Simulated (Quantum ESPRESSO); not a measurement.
# NaIrOs2 (R-3m) in Quantum ESPRESSO: reference runs

Aim: a first look at NaIrOs2 with PBE, on the cell as given.

Everything below comes from runs of Quantum ESPRESSO 7.5. Logs are shortened: lines on timing, memory, paths and dates and some standing lists are left out, and cuts for length are marked.

## 1. Starting point

It takes space group R-3m (No. 166, trigonal). The conventional cell has a = 3.637 Å, b = 3.637 Å, c = 18.465 Å, α = 90.00°, β = 90.00°, γ = 120.00°. Around Na (site symmetry -3m) lie 6 Os at 2.65 Å. Around Os (site symmetry 3m) lie 3 Ir at 2.56 Å and 3 Na at 2.65 Å. Ir (site symmetry -3m) is surrounded by 6 Os at 2.56 Å.

The cell was built by a generator and needn't be a form met in nature.

## 2. Single point, PBE

Contents of pw.in:

```
&CONTROL
  calculation = 'scf'
  prefix = 'pwscf'
  outdir = './tmp'
  pseudo_dir = './pseudo'
  tprnfor = .true.
  tstress = .true.
  disk_io = 'nowf'
/
&SYSTEM
  ibrav = 0
  nat = 4
  ntyp = 3
  ecutwfc = 55
  ecutrho = 440
  nbnd = 38
  occupations = 'smearing'
  smearing = 'fd'
  degauss = 0.00367493
/
&ELECTRONS
  conv_thr = 8d-10
  electron_maxstep = 120
  mixing_beta = 0.5
/
ATOMIC_SPECIES
Na    22.9898 na_pbe_v1.5.uspp.F.UPF
Os   190.2300 Os_pbe_v1.2.uspp.F.UPF
Ir   192.2170 Ir_pbe_v1.2.uspp.F.UPF
CELL_PARAMETERS angstrom
   1.8183089200    1.0498011400    6.1548419700
  -1.8183089200    1.0498011400    6.1548419700
   0.0000000000   -2.0996022900    6.1548419700
ATOMIC_POSITIONS crystal
Na     0.5000000000    0.5000000000    0.5000000000
Os     0.2539516100    0.2539516100    0.2539516100
Os     0.7460483900    0.7460483900    0.7460483900
Ir     0.0000000000    0.0000000000    0.0000000000
K_POINTS automatic
9 9 9 0 0 0
```

Potentials or basis: SSSP 1.3 efficiency PBE.

The run is started by

```
OMP_NUM_THREADS=1 pw.x -in pw.in > pw.out
```

pw.out:

```text
This program is part of the open-source Quantum ESPRESSO suite
     for quantum simulation of materials; please cite
[... 9 lines left out ...]
     --------------------
     sticks:   dense  smooth     PW     G-vecs:    dense   smooth      PW
     Sum        2833    1415    455                74105    26179    4675

     Using Slab Decomposition

     bravais-lattice index     =            0
     lattice parameter (alat)  =      12.2891  a.u.
     unit-cell volume          =     475.7069 (a.u.)^3
     number of atoms/cell      =            4
     number of atomic types    =            3
     number of electrons       =        56.00
     number of Kohn-Sham states=           38
     kinetic-energy cutoff     =      55.0000  Ry
     charge density cutoff     =     440.0000  Ry
     scf convergence threshold =      8.0E-10
     mixing beta               =       0.5000
     number of iterations used =            8  plain     mixing
     Exchange-correlation= SLA  PW   PBE  PBE
                           (   1   4   3   4   0   0   0)

     celldm(1)=  12.289092  celldm(2)=   0.000000  celldm(3)=   0.000000
     celldm(4)=   0.000000  celldm(5)=   0.000000  celldm(6)=   0.000000

     crystal axes: (cart. coord. in units of alat)
               a(1) = (   0.279606   0.161431   0.946446 )
               a(2) = (  -0.279606   0.161431   0.946446 )
               a(3) = (   0.000000  -0.322861   0.946446 )

     reciprocal axes: (cart. coord. in units 2 pi/alat)
               b(1) = (  1.788230  1.032435  0.352195 )
               b(2) = ( -1.788230  1.032435  0.352195 )
               b(3) = (  0.000000 -2.064870  0.352195 )

     PseudoPot. # 1 for Na read from file:
     na_pbe_v1.5.uspp.F.UPF
     Pseudo is Ultrasoft, Zval =  9.0
     Generated by new atomic code, or converted to UPF format
     Using radial grid of  819 points,  5 beta functions with:
                l(1) =   0
                l(2) =   0
                l(3) =   1
                l(4) =   1
                l(5) =   2
     Q(r) pseudized with  8 coefficients,  rinner =    1.250   1.250   1.250
                                                       1.250   1.250

     PseudoPot. # 2 for Os read from file:
     Os_pbe_v1.2.uspp.F.UPF
     Pseudo is Ultrasoft + core correction, Zval = 16.0
     Generated by new atomic code, or converted to UPF format
     Using radial grid of  983 points,  8 beta functions with:
                l(1) =   0
                l(2) =   0
                l(3) =   1
                l(4) =   1
                l(5) =   2
                l(6) =   2
                l(7) =   3
                l(8) =   3
     Q(r) pseudized with  8 coefficients,  rinner =    1.150   1.150   1.150
                                                       1.150   1.150   1.150
                                                       1.150

     PseudoPot. # 3 for Ir read from file:
     Ir_pbe_v1.2.uspp.F.UPF
     Pseudo is Ultrasoft + core correction, Zval = 15.0
     Generated by new atomic code, or converted to UPF format
     Using radial grid of  983 points,  7 beta functions with:
                l(1) =   0
                l(2) =   0
                l(3) =   1
                l(4) =   1
                l(5) =   1
                l(6) =   2
                l(7) =   2
     Q(r) pseudized with  8 coefficients,  rinner =    1.400   1.400   1.400
                                                       1.400   1.400

     atomic species   valence    mass     pseudopotential
     Na                9.00    22.98980     Na( 1.00)
     Os               16.00   190.23000     Os( 1.00)
     Ir               15.00   192.21700     Ir( 1.00)

     12 Sym. Ops., with inversion, found

   Cartesian axes

     site n.     atom                  positions (alat units)
         1        Na     tau(   1) = (   0.0000000  -0.0000000   1.4196694  )
         2        Os     tau(   2) = (  -0.0000000  -0.0000000   0.7210547  )
         3        Os     tau(   3) = (  -0.0000000  -0.0000000   2.1182841  )
         4        Ir     tau(   4) = (   0.0000000   0.0000000   0.0000000  )

     number of k points=    85  Fermi-Dirac smearing, width (Ry)=  0.0037
                       cart. coord. in units 2pi/alat
        k(    1) = (   0.0000000   0.0000000   0.0000000), wk =   0.0027435
        k(    2) = (   0.0000000  -0.2294300   0.0391327), wk =   0.0164609
        k(    3) = (   0.0000000  -0.4588599   0.0782655), wk =   0.0164609
        k(    4) = (   0.0000000  -0.6882899   0.1173982), wk =   0.0164609
        k(    5) = (   0.0000000  -0.9177199   0.1565310), wk =   0.0164609
        k(    6) = (  -0.1986922  -0.1147150   0.0782655), wk =   0.0164609
[... 77 lines left out ...]
        k(   84) = (  -0.0000000   0.0000000   0.4695929), wk =   0.0054870
        k(   85) = (  -0.0000000   1.8354397   0.1565310), wk =   0.0164609

     Dense  grid:    74105 G-vectors     FFT dimensions: (  90,  90,  90)

     Smooth grid:    26179 G-vectors     FFT dimensions: (  60,  60,  60)

     Initial potential from superposition of free atoms

     starting charge      54.4936, renormalised to      56.0000

     negative rho (up, down):  6.292E-01 0.000E+00
     Starting wfcs are   43 randomized atomic wfcs

     Self-consistent Calculation

     iteration #  1     ecut=    55.00 Ry     beta= 0.50
     Davidson diagonalization with overlap
     ethr =  1.00E-02,  avg # of iterations =  3.9

     negative rho (up, down):  5.145E-01 0.000E+00

     total energy              =    -670.45326698 Ry
     estimated scf accuracy    <       6.08527154 Ry

     iteration #  2     ecut=    55.00 Ry     beta= 0.50
     Davidson diagonalization with overlap
     ethr =  1.00E-02,  avg # of iterations =  2.1

     negative rho (up, down):  5.507E-01 0.000E+00

     total energy              =    -672.27588498 Ry
     estimated scf accuracy    <      20.22165116 Ry

     iteration #  3     ecut=    55.00 Ry     beta= 0.50
     Davidson diagonalization with overlap
     ethr =  1.00E-02,  avg # of iterations =  2.0

     negative rho (up, down):  5.611E-01 0.000E+00

     total energy              =    -673.55287213 Ry
     estimated scf accuracy    <       1.40683456 Ry

     iteration #  4     ecut=    55.00 Ry     beta= 0.50
     Davidson diagonalization with overlap
     ethr =  2.51E-03,  avg # of iterations =  2.0

     negative rho (up, down):  5.522E-01 0.000E+00

     total energy              =    -673.73800849 Ry
     estimated scf accuracy    <       0.07863571 Ry

     iteration #  5     ecut=    55.00 Ry     beta= 0.50
     Davidson diagonalization with overlap
     ethr =  1.40E-04,  avg # of iterations =  4.5

     negative rho (up, down):  5.411E-01 0.000E+00

     total energy              =    -673.73206161 Ry
     estimated scf accuracy    <       0.04423273 Ry
[... 46 lines left out ...]
     iteration # 11     ecut=    55.00 Ry     beta= 0.50
     Davidson diagonalization with overlap
     ethr =  3.30E-08,  avg # of iterations =  1.0

     negative rho (up, down):  5.433E-01 0.000E+00

     total energy              =    -673.74453652 Ry
     estimated scf accuracy    <       0.00000192 Ry

     iteration # 12     ecut=    55.00 Ry     beta= 0.50
     Davidson diagonalization with overlap
     ethr =  3.43E-09,  avg # of iterations =  1.7

     negative rho (up, down):  5.433E-01 0.000E+00

     total energy              =    -673.74453672 Ry
     estimated scf accuracy    <          3.1E-09 Ry

     iteration # 13     ecut=    55.00 Ry     beta= 0.50
     Davidson diagonalization with overlap
     ethr =  5.49E-12,  avg # of iterations =  6.0

     negative rho (up, down):  5.433E-01 0.000E+00

     total energy              =    -673.74453674 Ry
     estimated scf accuracy    <          1.0E-09 Ry

     iteration # 14     ecut=    55.00 Ry     beta= 0.50
     Davidson diagonalization with overlap
     ethr =  1.87E-12,  avg # of iterations =  2.0

     negative rho (up, down):  5.433E-01 0.000E+00

     End of self-consistent calculation

          k = 0.0000 0.0000 0.0000 (  3291 PWs)   bands (ev):

   -69.8691 -69.8685 -35.6672 -34.0928 -34.0736 -34.0736 -29.3005 -29.3005
   -29.2796 -29.2796 -29.2552 -29.2134  -7.6998  -7.6136  -7.6136   7.6885
    10.6828  10.6828  10.8673  11.3366  11.3366  11.3751  13.8018  13.8018
    13.9363  15.3406  15.3406  16.2753  16.2753  16.3915  16.9832  17.5105
    17.5105  25.0698  26.2311  26.3903  26.8547  27.2223

          k = 0.0000-0.2294 0.0391 (  3266 PWs)   bands (ev):

   -69.8690 -69.8684 -35.6669 -34.0937 -34.0767 -34.0748 -29.3010 -29.3009
   -29.2865 -29.2802 -29.2498 -29.2148  -7.6989  -7.6191  -7.6149   7.9326
    10.6650  10.7456  10.9142  11.1164  11.4884  11.8600  13.4964  13.9203
    13.9314  15.2461  15.5928  15.9539  16.2537  16.4584  17.0007  17.4791
    17.5650  25.1556  25.3851  25.9465  26.2354  26.5193

          k = 0.0000-0.4589 0.0783 (  3273 PWs)   bands (ev):

   -69.8688 -69.8682 -35.6662 -34.0963 -34.0844 -34.0780 -29.3024 -29.3019
   -29.2990 -29.2815 -29.2405 -29.2187  -7.6965  -7.6329  -7.6180   8.6085
    10.6272  10.8279  10.9055  11.3852  11.9277  12.4988  13.1341  13.9358
    14.1985  15.1135  15.2694  15.8604  16.1064  16.4789  16.6630  17.3632
    18.2380  22.3812  23.7859  25.0302  26.1553  26.1994

          k = 0.0000-0.6883 0.1174 (  3291 PWs)   bands (ev):

   -69.8685 -69.8681 -35.6655 -34.1001 -34.0922 -34.0816 -29.3164 -29.3033
   -29.2978 -29.2829 -29.2358 -29.2204  -7.6939  -7.6483  -7.6216   9.5112
    10.4196  11.0900  11.0907  11.8433  12.5854  12.6332  13.2730  14.2075
    14.3791  14.4668  15.1419  15.7447  15.8222  16.3975  16.7386  17.1988
    19.0242  19.7223  21.7925  23.4471  25.5740  25.6748

          k = 0.0000-0.9177 0.1565 (  3284 PWs)   bands (ev):

   -69.8683 -69.8680 -35.6650 -34.1039 -34.0961 -34.0839 -29.3264 -29.3043
   -29.2949 -29.2836 -29.2384 -29.2170  -7.6921  -7.6583  -7.6239  10.1208
    10.3922  11.2138  11.4984  12.0006  12.7531  13.2655  13.5457  13.6366
    14.2675  14.5167  15.2532  15.5079  15.8313  16.7430  17.1891  17.1895
    17.4161  18.9273  21.0869  22.3777  24.3801  25.4830

          k =-0.1987-0.1147 0.0783 (  3268 PWs)   bands (ev):

   -69.8690 -69.8684 -35.6669 -34.0938 -34.0766 -34.0748 -29.3010 -29.3009
   -29.2865 -29.2802 -29.2495 -29.2150  -7.6989  -7.6191  -7.6149   7.9486
    10.6608  10.7445  10.9260  11.0998  11.4845  11.8236  13.4884  13.9219
    13.9275  15.2921  15.4776  15.9985  16.1945  16.5489  17.1619  17.4860
    17.4924  25.1649  25.5300  25.6772  26.1037  26.2378

          k =-0.1987-0.3441 0.1174 (  3268 PWs)   bands (ev):

   -69.8688 -69.8683 -35.6664 -34.0955 -34.0820 -34.0771 -29.3030 -29.3005
   -29.2947 -29.2822 -29.2423 -29.2179  -7.6973  -7.6283  -7.6175   8.4240
    10.6622  10.8593  10.9567  11.0364  11.8538  12.2675  13.2300  13.8984
    14.1363  15.1055  15.5959  15.7312  16.1088  16.5072  16.8578  17.3722
    18.1231  23.3948  24.2395  24.8820  25.7536  26.0605

          k =-0.1987-0.5736 0.1565 (  3281 PWs)   bands (ev):

   -69.8686 -69.8681 -35.6657 -34.0983 -34.0897 -34.0809 -29.3118 -29.3008
   -29.2981 -29.2854 -29.2346 -29.2218  -7.6947  -7.6417  -7.6220   9.2302
    10.6396  10.9149  11.0398  11.3323  12.4846  12.8412  13.0329  14.0695
    14.2638  14.9213  15.1156  15.6439  16.1431  16.2767  16.5268  17.2118
    19.1158  20.7624  22.5901  23.6143  24.6845  26.2344

          k =-0.1987-0.8030 0.1957 (  3284 PWs)   bands (ev):

   -69.8683 -69.8680 -35.6651 -34.1018 -34.0952 -34.0845 -29.3223 -29.3041
   -29.2944 -29.2873 -29.2348 -29.2198  -7.6925  -7.6533  -7.6260  10.0502
    10.5023  11.1371  11.2992  11.7302  12.7857  13.1721  13.3490  13.9418
    14.3181  14.5367  15.3293  15.4897  15.8194  16.2264  16.6117  17.4257
    18.3413  19.7431  21.3276  22.0720  24.3466  25.0957

          k =-0.1987 1.0324-0.1174 (  3277 PWs)   bands (ev):

   -69.8682 -69.8680 -35.6648 -34.1037 -34.0968 -34.0859 -29.3263 -29.3055
   -29.2926 -29.2878 -29.2367 -29.2178  -7.6917  -7.6579  -7.6276  10.3002
    10.5976  11.1676  11.5535  11.9510  12.6480  13.2885  13.6261  13.8396
    14.1117  14.6331  15.3615  15.4608  16.1633  16.2780  16.6915  16.8473
    18.3699  18.8851  20.9387  21.4523  24.2338  24.8311
[... 571 lines left out ...]
   -69.8685 -69.8682 -35.6657 -34.0982 -34.0897 -34.0809 -29.3135 -29.3002
   -29.2974 -29.2865 -29.2298 -29.2252  -7.6948  -7.6416  -7.6220   9.5037
    10.4759  10.7182  11.0613  11.2661  12.4063  12.5146  13.5112  14.0209
    14.5953  14.9015  15.0863  15.6582  15.7694  16.1083  16.2895  17.3424
    19.9899  21.7263  22.5226  22.8260  24.5750  25.5924

          k = 1.3908 0.8030-0.1957 (  3259 PWs)   bands (ev):

   -69.8686 -69.8684 -35.6662 -34.0962 -34.0844 -34.0779 -29.3044 -29.3003
   -29.2981 -29.2831 -29.2346 -29.2236  -7.6968  -7.6328  -7.6180   8.9927
    10.2850  10.7212  10.9150  11.3327  11.9229  11.9536  13.6103  14.2166
    14.2367  14.7323  14.8428  15.9923  16.2132  16.3026  16.4036  17.5832
    20.7600  22.2047  22.8098  23.9974  24.9192  26.2374

          k =-0.0000 0.0000 0.4696 (  3226 PWs)   bands (ev):

   -69.8688 -69.8686 -35.6672 -34.0926 -34.0735 -34.0735 -29.2995 -29.2995
   -29.2806 -29.2806 -29.2493 -29.2193  -7.7005  -7.6137  -7.6137   8.1566
    10.3307  10.6945  10.6945  10.8506  11.3797  11.3797  13.5408  13.8387
    13.8387  14.8527  14.8527  16.4754  16.6089  16.6089  17.6427  17.6427
    20.4075  21.8588  26.1300  26.1300  26.1593  26.2373

          k =-0.0000 1.8354 0.1565 (  3238 PWs)   bands (ev):

   -69.8688 -69.8686 -35.6669 -34.0936 -34.0767 -34.0748 -29.2997 -29.2996
   -29.2878 -29.2814 -29.2439 -29.2206  -7.6995  -7.6191  -7.6149   8.3914
    10.1985  10.7566  10.8891  11.0253  11.3640  11.5305  13.7325  13.7695
    13.9643  14.7979  14.8153  16.3980  16.5217  16.5286  17.1360  17.6324
    20.9462  21.8552  24.6003  25.4628  26.2364  26.4848

     the Fermi energy is    15.7521 ev

!    total energy              =    -673.74453674 Ry
     estimated scf accuracy    <          3.7E-10 Ry
     smearing contrib. (-TS)   =      -0.00427310 Ry
     internal energy E=F+TS    =    -673.74026364 Ry

     The total energy is F=E-TS. E is the sum of the following terms:
     one-electron contribution =    -207.77277510 Ry
     hartree contribution      =     130.75871247 Ry
     xc contribution           =    -139.42060901 Ry
     ewald contribution        =    -457.30559200 Ry

     convergence has been achieved in  14 iterations

     negative rho (up, down):  5.433E-01 0.000E+00

     Forces acting on atoms (cartesian axes, Ry/au):

     atom    1 type  1   force =     0.00000000    0.00000000    0.00000000
     atom    2 type  2   force =    -0.00000000    0.00000000    0.09085528
     atom    3 type  2   force =     0.00000000   -0.00000000   -0.09085528
     atom    4 type  3   force =     0.00000000    0.00000000   -0.00000000

     Total force =     0.128489     Total SCF correction =     0.000079

     Computing stress (Cartesian axis) and pressure

     negative rho (up, down):  5.433E-01 0.000E+00
          total   stress  (Ry/bohr**3)                   (kbar)     P=      -12.89
  -0.00009595   0.00000000   0.00000000          -14.11        0.00        0.00
  -0.00000000  -0.00009595  -0.00000000           -0.00      -14.11       -0.00
   0.00000000  -0.00000000  -0.00007098            0.00       -0.00      -10.44

=------------------------------------------------------------------------------=
   JOB DONE.
=------------------------------------------------------------------------------=
```

It took 10 min on 1 thread of Intel Xeon Platinum 8259CL at 2.50GHz (Skylake/Cascade Lake), shared host; peak memory 0.93 GiB.

Results:

```yaml
Free_energy: -9166.7614 eV
Pressure: -1.3 GPa
Largest_force: 2.336 eV/Å
Band_gap_on_the_k_mesh: none (metal or under the smearing width)
```

Forces on the atoms (eV/Å):
```
Na   0.000  0.000  0.000
Os   0.000  0.000  2.336
Os   0.000  0.000 -2.336
Ir   0.000  0.000  0.000
```

Levels at points of the mesh, in eV from the Fermi level:
```tsv
k point	band 26	band 27	band 28	band 29	band 30	band 31
(0.00, 0.00, 0.00)	-0.41	-0.41	0.52	0.52	0.64	1.23
```

Caveat: forces of over 1 eV/Å show positions far from the minimum, so gaps and moduli don't describe the material at rest. The run has no spin-orbit coupling, so splittings on Ir, Os are missing.
